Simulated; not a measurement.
Method: DFT PBE, scalar-relativistic, plane waves, PAW. All cells share a 420 eV cutoff and Γ-centred k meshes spaced at most about 0.3 Å⁻¹ (about 0.25 or finer for metals, 2π included). No spin polarisation.

Each guess is relaxed in cell and atoms at zero pressure, on a coarse mesh first where it starts far from rest and then on a converged one. The steps can't lower the symmetry of the start, but it can rise. Energies are static (0 K, no zero-point motion).

Two unrelaxed guesses for MgSn2N2:

A.

```xyz
5
Lattice="-1.8635 1.8635 5.8961 1.8635 -1.8635 5.8961 1.8635 1.8635 -5.8961" Properties=species:S:1:pos:R:3 pbc="T T T"
Mg    0.0000    0.0000    0.0000
Sn    0.0000    0.0000    4.0057
Sn    0.0000    0.0000    7.7865
N     1.8635    0.0000    2.9480
N     0.0000    1.8635    2.9480
```

B.

```xyz
5
Lattice="-2.5307 2.5307 3.9281 2.5307 -2.5307 3.9281 2.5307 2.5307 -3.9281" Properties=species:S:1:pos:R:3 pbc="T T T"
Mg    0.0000    0.0000    0.0000
Sn    0.0000    2.5307    0.0000
Sn    2.5307    0.0000    0.0000
N     0.0000    2.5307    1.9640
N     2.5307    0.0000    1.9640
```

**Question.** Which guess leads to the lower structure, and by how much?

**Answer.** A ends lower, by 0.58 eV/atom. A: I4/mmm at 16.4 Å³/atom → I4/mmm at 19.1 Å³/atom; B: I4/mmm at 20.1 Å³/atom → I4/mmm at 28.3 Å³/atom. Counting N atoms around Mg and Sn (those within 1.25 times the shortest such distance or 1.15 times the sum of covalent radii; the shortest distance is added where it is long for a bond), the end of A has Mg 8 from 3.6 Å, Sn 4 and the end of B has Mg 8 from 3.6 Å, Sn 2. End of A. Conventional cell: a = 3.989 Å, c = 11.991 Å. Mg has 8 Sn at 3.48 Å, 8 N at 3.60 Å, 2 Sn at 3.95 Å and 4 Mg at 3.99 Å; Sn has 4 N at 2.21 Å, 4 Sn at 3.41 Å, 4 Mg at 3.48 Å and 1 Mg at 3.95 Å; N is surrounded by 4 Sn at 2.21 Å, 4 N at 2.82 Å and 4 Mg at 3.60 Å. End of B. Conventional cell: a = 5.912 Å, c = 8.090 Å. Around Mg lie 4 Sn at 2.96 Å and 8 N at 3.58 Å; Sn has 2 N at 2.02 Å and 2 Mg at 2.96 Å; N is surrounded by 2 Sn at 2.02 Å and 4 Mg at 3.58 Å.

Ends held by symmetry can be saddle points. Neither end is the lowest form computed: that has space group P-3m1 (No. 164) and lies 0.66 eV/atom below the better end. Even the lowest of the cells shown lies +0.56 eV/atom against the elements. Some types were kept out of the candidates beforehand, so the set may lack a known form.
